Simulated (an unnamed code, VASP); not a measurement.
LiH3O2: VASP beside the unnamed code

Contents of POSCAR:

```
LiH3O2
1.0
    3.7076500000     -4.1527000000      0.0000000000
    3.7076500000      4.1527000000      0.0000000000
   -1.0983600000      0.0000000000      3.0002700000
Li H O
2 6 4
Direct
    0.6533332788      0.3466667212      0.5000000000
    0.3466667212      0.6533332788      0.5000000000
    0.2622443233      0.2622443233      0.6664436583
    0.7377556767      0.7377556767      0.3335563417
    0.9811373116      0.2444744643      0.1366770058
    0.7555255357      0.0188626884      0.8633229942
    0.0188626884      0.7555255357      0.8633229942
    0.2444744643      0.9811373116      0.1366770058
    0.2841673939      0.2841673939      0.3825303160
    0.7158326061      0.7158326061      0.6174696840
    0.7928096125      0.2071903875      0.0000000000
    0.2071903875      0.7928096125      0.0000000000
```

File INCAR.step1:

```
ALGO = Normal
EDIFF = 1E-4
ENCUT = 520
GGA = PE
ISMEAR = -1
LASPH = True
LCHARG = False
LREAL = False
LWAVE = True
NBANDS = 30
NELM = 100
PREC = Accurate
SIGMA = 0.02
```

The input INCAR.step2:

```
ALGO = Normal
EDIFF = 1E-8
ENCUT = 520
ISIF = 2
ISMEAR = -1
ISTART = 1
LASPH = True
LCHARG = False
LEFG = True
LMIXTAU = True
LREAL = False
LWAVE = False
METAGGA = R2SCAN
NBANDS = 30
NELM = 100
PREC = Accurate
SIGMA = 0.02
```

KPOINTS

```
k-points
0
Gamma
  4 4 7
```

Input for the unnamed code:

```yaml
crystal:
  lattice:
    - [3.70765, -4.1527, 0.0]
    - [3.70765, 4.1527, 0.0]
    - [-1.09836, 0.0, 3.00027]
  atoms:
    - { symbol: Li, position: [0.6533332788, 0.3466667212, 0.5] }
    - { symbol: Li, position: [0.3466667212, 0.6533332788, 0.5] }
    - { symbol: H, position: [0.2622443233, 0.2622443233, 0.6664436583] }
    - { symbol: H, position: [0.7377556767, 0.7377556767, 0.3335563417] }
    - { symbol: H, position: [0.9811373116, 0.2444744643, 0.1366770058] }
    - { symbol: H, position: [0.7555255357, 0.0188626884, 0.8633229942] }
    - { symbol: H, position: [0.0188626884, 0.7555255357, 0.8633229942] }
    - { symbol: H, position: [0.2444744643, 0.9811373116, 0.1366770058] }
    - { symbol: O, position: [0.2841673939, 0.2841673939, 0.382530316] }
    - { symbol: O, position: [0.7158326061, 0.7158326061, 0.617469684] }
    - { symbol: O, position: [0.7928096125, 0.2071903875, 0.0] }
    - { symbol: O, position: [0.2071903875, 0.7928096125, 0.0] }
kpoints:
  mp_grid: { grid: [4, 4, 7] }
scf:
  occupations: { method: fermi_dirac, width: 0.02 }
hamiltonian:
  xc: r2scan
  pseudopotentials: { kind: paw }
output:
  forces: true
  stress: true
  populations: true
  efg:
    quadrupole_moments_barn: { Li: -0.0401, H: 0.00285783, O: -0.02558 }
    contact_densities: true
  write_density: true
  write_potential: true
  elf: true
  volumetric_format: npy
```

Alike in both runs: task electric field gradients; functional r2SCAN; k mesh 4 × 4 × 7; occupations fermi-dirac, width 0.02 eV; no spin polarisation.

```csv
,VASP,unnamed code
version,VASP 6.6.1,unnamed code
potentials or method,"VASP PAW PBE potentials, release 64 (Li_sv, H, O)","plane-wave PAW, scalar-relativistic"
plane-wave cutoff (eV),520,500
valence electrons in the cell,36,36
```

VASP gave:

| Property | Result |
| --- | --- |
| gap on the k mesh at the Fermi level (eV) | 5.37 |
| rms of the force components (eV/Å) | 0.148 |
| Vzz of the field gradient on the site that differs most (V/Å²) | -111.3 |

Task: Which values does the unnamed code return?

Result: gap on the k mesh at the Fermi level (eV): 5.36; rms of the force components (eV/Å): 0.211; Vzz of the field gradient on the site that differs most (V/Å²): -113.4.

Atom by atom the forces differ by 0.073 eV/Å (rms over components).

Caveats: the PAW data sets were made with another functional, which shifts forces and pressure a little (VASP); an odd mesh through Γ misses points on the zone boundary, where band edges often lie. r2SCAN opens gaps a little over a GGA but as a rule still falls short of measured ones.

Run times:

- unnamed code: 19 s of wall time on 1 thread of an Arm Neoverse V2, started by `dft run input.yaml --threads 1 --pin off --max-ram 2560MiB --backend cpu --events-out ev --progress --plain --runs-dir out`.

Each time is that of a single run on a host shared with other jobs, which can slow it. A time includes anything else that the run computed. The unnamed code was a development build.
